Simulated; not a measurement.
A generator proposed this cell of PrO.

```yaml
crystal:
  lattice:
    - [0.00000, 2.63556, 2.63556]
    - [2.63556, 0.00000, 2.63556]
    - [2.63556, 2.63556, 0.00000]
  atoms:
    - { symbol: Pr, position: [0.00000, 0.00000, 0.00000] }
    - { symbol: O, position: [0.50000, 0.50000, 0.50000] }
```

These are results of DFT PBE, scalar-relativistic, plane waves, PAW, and for the lanthanide a 4f-in-core norm-conserving potential, not measurements. Settings: cutoff 660 eV, Γ-centred mesh 6×6×6 on the computed 2-atom cell, Gaussian smearing of 0.10 eV; no spin polarisation.

The zero of energy is the elements' standard structures at the same level (O₂ as a molecule); no fitted shifts are applied.

Problem. What does a single point on this coarse mesh give?

Solution. The pressure is -10.3 GPa (it wants to contract), the largest force is 0.00 eV/Å (symmetry fixes the atoms), and the energy is −2.61 eV/atom against the elements. The shortest distance is 2.64 Å.

Problem. Is it a good guess?

Solution. A fair one: relaxing gains under 0.1 eV/atom (the start's value is from the coarse mesh, so the gain is rough) in 7 ionic steps and ends at −2.66 eV/atom on the finer mesh. The symmetry stays Fm-3m (No. 225). The end has the rock salt type. The volume per atom shrinks by 9.3 %, from 18.3 to 16.6 Å³. The shortest distance goes from 2.64 Å (Pr–O) to 2.55 Å (Pr–O). Conventional cell: a = 5.101 Å. Pr has 6 O at 2.55 Å; around O lie 6 Pr at 2.55 Å.

The last run used an 18×18×18 mesh for its 2-atom cell and Gaussian smearing of 0.10 eV. An odd number of valence electrons (the lanthanide is held trivalent, its 4f shell in the core) allows no gap without spin; another valence of the lanthanide, a larger cell or a magnetic state could open one. The relaxation can't lower the symmetry of the start, and the grade says only how near the guess is to its own end. Symmetry constrained the relaxation, so the result can be a saddle point.

The lanthanide is trivalent by construction, without f bands, f moments or other valences. The reference runs of the other elements, and any phases without the lanthanide, used 420 eV, which shifts energies against them by under 10 meV/atom. The lanthanide's reference is the lowest of its hcp, dhcp and fcc cells.

Wall times with 2 atoms in the input, where recorded: PBE single point, 4.6 s; PBE cell relaxation (2 runs), 21 to 68 s each. They ran on one thread of Intel Xeon at 2.5 GHz (Skylake/Cascade Lake). Launch command: `dft run input.yaml --threads 1 --pin off --max-ram 2560MiB --backend cpu --events-out ev --progress --plain --runs-dir out`. The times give a sense of scale, and aren't a controlled comparison. The hosts were shared with other jobs. The program was a development build.
